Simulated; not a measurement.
Computed with an electronic-structure code, DFT PBE, scalar-relativistic, plane waves, PAW. All cells share a 420 eV cutoff and Γ-centred k meshes spaced at most about 0.3 Å⁻¹ (2π included). No spin polarisation.

These are static total energies at zero pressure.

Two forms of SnGeTe₂ were relaxed alike.

A.

```
Sn Ge Te
1.0
     4.34200    0.00000    0.00000
     0.00000    4.73720    0.00000
     0.00000    0.00000   12.14709
Sn Ge Te
2 2 4
Cartesian
  0.0000 0.7093 7.4896
  0.0000 4.0279 1.4161
  2.1710 1.7278 4.5247
  2.1710 3.0094 10.5982
  0.0000 1.1719 10.4839
  0.0000 3.5653 4.4104
  2.1710 1.3285 1.7959
  2.1710 3.4087 7.8694
```

B.

```
Sn Ge Te
1.0
     4.35566    0.00000    0.00000
     0.00000   12.21031    0.00000
     0.00000    0.00000    4.71728
Sn Ge Te
2 2 4
Direct
  0.00000 0.62947 0.09697
  0.50000 0.37053 0.59697
  0.00000 0.11805 0.37521
  0.50000 0.88195 0.87521
  0.00000 0.89489 0.48864
  0.00000 0.38591 0.03919
  0.50000 0.61409 0.53919
  0.50000 0.10511 0.98864
```

Question: Which placement of the atoms is lower in energy, and by how much?

Answer: They are level within the accuracy (under 1 meV/atom apart). The two share one framework of sites and differ in which element sits where. A has space group Pmc2_1 (No. 26), 31.2 Å³/atom and a gap of 0.23 eV on its mesh; B has space group Pmn2_1 (No. 31), 31.4 Å³/atom and a gap of 0.23 eV. Counting Te atoms around Ge and Sn (those within 1.25 times the shortest such distance or 1.15 times the sum of covalent radii, 1.27 where that leaves under three; a plus sign parts nearer from farther groups), A has Sn 3+3, Ge 3 and B has Sn 3+2+1, Ge 3. In A, Sn is surrounded by 3 Te at 3.00–3.03 Å and 3 Te at 3.48–3.61 Å; Ge has 3 Te at 2.76–2.85 Å; Te on its first site has 2 Ge at 2.85 Å and 1 Sn at 3.03 Å; 1 more site not described. In B, around Sn lie 3 Te at 2.99–3.02 Å, 2 Te at 3.42 Å and 1 Te at 3.73 Å; around Ge lie 3 Te at 2.78–2.84 Å; Te on its first site has 3 Ge at 2.78–2.84 Å; 1 more site not described. Both come from invented guesses. The lowest form computed isn't among them: it has Sn and Ge ordered on rock salt sites, space group R3m (No. 160), 30.5 Å³/atom and lies 34 meV/atom below the best shown.

Weakly bound directions are ill-defined at this level, which has no dispersion term (Pmc2_1, Pmn2_1), and this can change margins and order among such cells. These runs have no spin–orbit coupling, which can matter for Te. Kohn–Sham gaps at this level usually fall short of measured ones. The missing spin–orbit coupling can work the other way here. Cells relaxed within their symmetry can be saddle points.
